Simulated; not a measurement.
# Trial structures of Cs₄ErTe: starts and ends

These are results of DFT PBE, scalar-relativistic, plane waves, PAW, and for the lanthanide a 4f-in-core norm-conserving potential, in the program, not measurements. All cells share a 770 eV cutoff and Γ-centred k meshes spaced about 0.3 Å⁻¹ or finer (0.25 for metals, 2π included). No spin polarisation in the final relaxations.

Each guess was relaxed in cell and atoms at zero pressure, within the symmetry of its start. These are static total energies at zero pressure. Coordination counts Cs or Er atoms around Te (for each partner element, those within 1.25 times its shortest distance or 1.15 times the sum of covalent radii, where it is the nearest in units of that sum or under 1.3; a plus sign parts groups by distance over the sum of covalent radii).

```csv
guess,made from,start group,V start (Å³/atom),end group,V end (Å³/atom),coordination at the end,gap on mesh (eV),E over the lowest end (meV/atom)
1,Mg4SiGe type,R-3m,55.8,R-3m,69.5,Te 8,0,124
2,random cell,P6mm,44.2,P6mm,77.7,Te 1+6,0,70
3,ZrTaTe4 type,P-3m1,48.0,P-3m1,78.0,Te 6,0,137
4,random cell,P4mm,51.6,?,?,?,?,?
5,MnFeSn4 type,I422,39.5,I422,66.9,Te 2+8,0,0
```

Guess 4 as it starts:

```yaml
crystal:
  lattice:
    - [7.86517, 0.00000, 0.00000]
    - [0.00000, 7.86517, 0.00000]
    - [0.00000, 0.00000, 5.00295]
  atoms:
    - { symbol: Cs, position: [0.75201, 0.75201, 0.65890] }
    - { symbol: Cs, position: [0.24799, 0.24799, 0.65890] }
    - { symbol: Cs, position: [0.24799, 0.75201, 0.65890] }
    - { symbol: Cs, position: [0.75201, 0.24799, 0.65890] }
    - { symbol: Er, position: [0.00000, 0.00000, 0.12523] }
    - { symbol: Te, position: [0.50000, 0.50000, 0.32577] }
```

Problem. Predict the end of this guess and its energy over the lowest end.

Solution. It ends in space group P4/mmm (No. 123), with a = 10.064 Å, c = 4.481 Å, 75.6 Å³/atom and no gap. It lies 125 meV/atom over the lowest end, within the noise of guess 1 and below guess 3. Counting Cs or Er atoms around Te, this end has Te 8 and the lowest (guess 5) has Te 2+8.

```
CELL_PARAMETERS angstrom
10.06420 0.00000 0.00000
0.00000 10.06420 0.00000
0.00000 0.00000 4.48063
ATOMIC_POSITIONS crystal
Cs 0.71452 0.71452 0.50000
Cs 0.28548 0.28548 0.50000
Cs 0.28548 0.71452 0.50000
Cs 0.71452 0.28548 0.50000
Er 0.00000 0.00000 0.00000
Te 0.50000 0.50000 0.00000
```

Energies over the elements count from the elements' standard structures at the same level, with no fitted energy shifts.

Problem. Is the lowest end bound against the elements?

Solution. Yes: its formation energy is −0.11 eV/atom. It lies below the elements, which doesn't yet make it stable against other compounds or structures.

The k mesh leaves some 4 meV/atom of noise in the energy of each metallic cell. These runs have no spin–orbit coupling, which can matter for Te. The reference form of Te is held partly by dispersion forces, which this level lacks. Cells relaxed within their symmetry can be saddle points. A lower structure may well exist outside this small set. Some types were kept out of the candidates beforehand, so the set may lack a known form.

The lanthanide is trivalent by construction, without f bands, f moments or other valences. The reference runs of the other elements, and any phases without the lanthanide, used 420 eV, which shifts energies against them by under 10 meV/atom. The lanthanide's reference is the lowest of its hcp, dhcp and fcc cells.

Cost: 8 of the runs behind this (PBE cell relaxation; inputs of 6 atoms) needed 71 s to 10 min of wall time each (median 3 min), on one thread of Arm Neoverse V2. Launch command: `dft run input.yaml --threads 1 --pin off --max-ram 2816MiB --backend cpu --events-out ev --progress --plain --runs-dir out`. The hosts were shared with other jobs. The program was a development build.
